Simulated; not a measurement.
Computed with an electronic-structure code, DFT PBE, scalar-relativistic, plane waves, PAW. All cells share a 420 eV cutoff and Γ-centred k meshes spaced at most about 0.3 Å⁻¹ (2π included). No spin polarisation in the final relaxations.

These are static total energies at zero pressure. All come from trial cells, and lower structures may exist.

Question: These unrelaxed guesses for MgCd5S6 are each relaxed within their symmetry. Order them by the energy at which they end, lowest first.
A.

Space group P-3m1 (No. 164). a = 4.035 Å, b = 4.035 Å, c = 19.766 Å, α = 90.00°, β = 90.00°, γ = 120.00°
| atom | site | symmetry | x | y | z |
| --- | --- | --- | --- | --- | --- |
| Mg | 1b | -3m. | 0.0000 | 0.0000 | 0.5000 |
| Cd | 1a | -3m. | 0.0000 | 0.0000 | 0.0000 |
| Cd | 2d | 3m. | 0.3333 | 0.6667 | 0.8333 |
| Cd | 2d | 3m. | 0.6667 | 0.3333 | 0.6667 |
| S | 2d | 3m. | 0.6667 | 0.3333 | 0.9167 |
| S | 2c | 3m. | 0.0000 | 0.0000 | 0.7500 |
| S | 2d | 3m. | 0.3333 | 0.6667 | 0.5833 |

B.

Space group P-4m2 (No. 115). a = 4.035 Å, b = 4.035 Å, c = 17.117 Å, α = 90.00°, β = 90.00°, γ = 90.00°
| atom | site | symmetry | x | y | z |
| --- | --- | --- | --- | --- | --- |
| Mg | 1b | -4m2 | 0.5000 | 0.5000 | 0.0000 |
| Cd | 2e | 2mm. | 0.0000 | 0.0000 | 0.8333 |
| Cd | 2f | 2mm. | 0.5000 | 0.5000 | 0.3333 |
| Cd | 1d | -4m2 | 0.0000 | 0.0000 | 0.5000 |
| S | 2g | 2mm. | 0.5000 | 0.0000 | 0.0833 |
| S | 2g | 2mm. | 0.0000 | 0.5000 | 0.2500 |
| S | 2g | 2mm. | 0.5000 | 0.0000 | 0.4167 |

Answer: B (ends in P-4m2, 0 meV/atom), A (ends in P-3m1, 117 meV/atom).

Cells relaxed within their symmetry can be saddle points. Some types were kept out of the candidates beforehand, so the set may lack a known form.

Timing: of two of the runs behind this (PBE cell relaxation; inputs of 12 atoms), the shorter needed 3.6 min of wall time and the longer 5.5 min, on one thread of Intel Xeon Platinum 8259CL (Skylake/Cascade Lake). Launch command: `dft run input.yaml --threads 1 --pin off --max-ram 2560MiB --backend cpu --events-out ev --progress --plain --runs-dir out`. The hosts were shared, and the program was a development build.
